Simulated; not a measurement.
Static calculation, CrTe

System: CrTe, 4 atoms in the cell.

Input (lattice in Å, positions in fractions of it)
```yaml
crystal:
  lattice:
    - [4.0, 0, 0]
    - [-2.0, 3.464101615138, 0]
    - [0, 0, 6.25]
  atoms:
    - { symbol: Cr, position: [0, 0, 0], spin: 4, spin_axis: [0, 0, 1] }
    - { symbol: Cr, position: [0, 0, 0.5], spin: 4, spin_axis: [0, 0, 1] }
    - { symbol: Te, position: [0.333333333333, 0.666666666667, 0.25] }
    - { symbol: Te, position: [0.666666666667, 0.333333333333, 0.75] }
kpoints:
  mp_grid: { grid: [6, 6, 4] }
hamiltonian:
  xc: pbe
  pseudopotentials:
    kind: all_electron
    nuclear_model: point
    lapw: { basis_error: "0.25 meV" }
scf:
  occupations: { method: fermi_dirac, width: 0.1 }
  convergence: { dr2_threshold: "1e-9 eV" }
  max_iter: 300
output:
  forces: true
  stress: true
magnetization:
  noncollinear: true
  spin_orbit: true
```

These are results of PBE with spin–orbit coupling, all-electron LAPW, point nucleus (development build), not measurements.

Output, in brief

| Property | Result |
| --- | --- |
| Pressure | 35.8 kbar |
| Smearing term TS | 21.6 meV/atom |
| Net spin moment | 7.33 μB |
| Electrons in bands | 76 |
| Irreducible k-points | 21 |
| CPU time | roughly 8 core-minutes on a shared host |

Stress tensor in GPa, compression positive:
```
4.28 0.00 0.00
0.00 4.28 0.00
0.00 0.00 2.18
```

The k-mesh is modest, so these values aren't fully converged in k. One magnetic order was tried; another may lie lower.
